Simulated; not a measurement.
# WS2: the band gap up the ladder of functionals

An exercise on one series of results from a longer session: the logs are not shown, and one member is left open.

The runs shown are made with an electronic-structure code. PAW datasets, plane waves. (Calculated; spin-unpolarised; the phase may be known or hypothetical.)

## Starting point

The cell was relaxed beforehand with r2SCAN+rVV10.

The sheet's in-plane cell has a = 3.169 Å, b = 3.169 Å (γ = 120.0°), and its outermost atoms lie 9.98 Å apart along the normal. Around W lie 6 S at 2.41 Å; around S lie 3 W at 2.41 Å.

Coordinates:

```cif
data_structure
_symmetry_space_group_name_H-M 'P 1'
_symmetry_Int_Tables_number 1
_cell_length_a 3.1689
_cell_length_b 3.1689
_cell_length_c 43.9001
_cell_angle_alpha 90.000
_cell_angle_beta 90.000
_cell_angle_gamma 120.000
_cell_volume 381.77
loop_
_atom_site_label
_atom_site_type_symbol
_atom_site_fract_x
_atom_site_fract_y
_atom_site_fract_z
_atom_site_occupancy
W1 W 0.33333 0.66667 0.24088 1
S1 S 0.66667 0.33333 0.27649 1
S2 S 0.66667 0.33333 0.20529 1
W2 W 0.33333 0.66667 0.39693 1
S3 S 0.66667 0.33333 0.43253 1
S4 S 0.66667 0.33333 0.36133 1
```
The sheet repeats along a and b alone.

The first run:

Contents of input.yaml:

```yaml
crystal:
  lattice:
    - [3.1688642608, 0.0, 0.0]
    - [-1.5844321304, 2.744316951, 0.0]
    - [0.0, 0.0, 43.9001414432]
  atoms:
    - { symbol: W, position: [0.3333333333, 0.6666666667, 0.2408848622] }
    - { symbol: S, position: [0.6666666667, 0.3333333333, 0.2764853689] }
    - { symbol: S, position: [0.6666666667, 0.3333333333, 0.2052856247] }
    - { symbol: W, position: [0.3333333333, 0.6666666667, 0.3969262947] }
    - { symbol: S, position: [0.6666666667, 0.3333333333, 0.4325255322] }
    - { symbol: S, position: [0.6666666667, 0.3333333333, 0.361325788] }
  periodic: [true, true, false]
kpoints:
  mp_grid: { grid: [12, 12, 1] }
  band_path:
    path:
      - [0, 0, 0]
      - [0.5, 0, 0]
      - [0.3333333333333, 0.3333333333333, 0]
      - [0, 0, 0]
    npoints: 10
hamiltonian:
  xc: pbe
scf:
  occupations: { method: fermi_dirac, width: 0.02 }
  n_extra_bands: 5
output:
  forces: true
  stress: true
  eigenvalues: true
  write_density: true
  write_potential: true
  elf: true
  volumetric_format: npy
```

On the command line:

```console
dft run input.yaml --threads 4 --pin off --max-ram 5529MiB --backend cpu --events-out ev --progress --plain --runs-dir out
```

Among the steps run: PBE bands along the symmetry lines; Single point with r2SCAN; HSE06; PBE+SOC; Single point with PBE0; LDA at the same geometry; LC-ωPBE at the same geometry.

One table of the session follows, with a row left open; its other results are not shown here.

| level | gap (eV) |
| --- | --- |
| PBE | 1.65 |
| r2SCAN | 1.75 |
| HSE06 | 2.16 |
| PBE+SOC | 1.56 |
| PBE0 | ? |
| LDA | 1.62 |
| LC-ωPBE | 6.08 |

Q: Estimate the row for PBE0 from the others.

**Answer.** gap (eV): 2.82. In the column «gap (eV)» it lies between HSE06 (2.16) and LC-ωPBE (6.08).

Meshes: PBE 12×12×1, r2SCAN 12×12×1, HSE06 6×6×1, PBE+SOC 12×12×1, PBE0 6×6×1, LDA 12×12×1, LC-ωPBE 6×6×1.

PBE+SOC gives the least gap, 1.56 eV, and LC-ωPBE the largest, 6.08 eV. Against HSE06, PBE is short by 0.51 eV, at 76 % of it, and r2SCAN 81 %. PBE0 lies 0.67 eV above HSE06, which differs from it by screening the long-range exchange.

To keep in mind: Warnings in the runs' records: stress scf threshold loose, stress exchange threshold loose, xc potential rough in thin density.

Timing: 7 timed runs behind this (inputs of 6 atoms) took 8.6 s to 2.4 min of wall time each (median 66 s), on 4 threads of Arm Neoverse V2. For example: LDA single point, 8.6 s; PBE band structure, 14 s; r2SCAN single point, 23 s; LC-wPBE single point, 1.9 min; PBE0 single point, 2.4 min; HSE06 single point, 2.4 min. The times give a sense of scale, and aren't a controlled comparison. The hosts were shared with other jobs. The program was a development build.
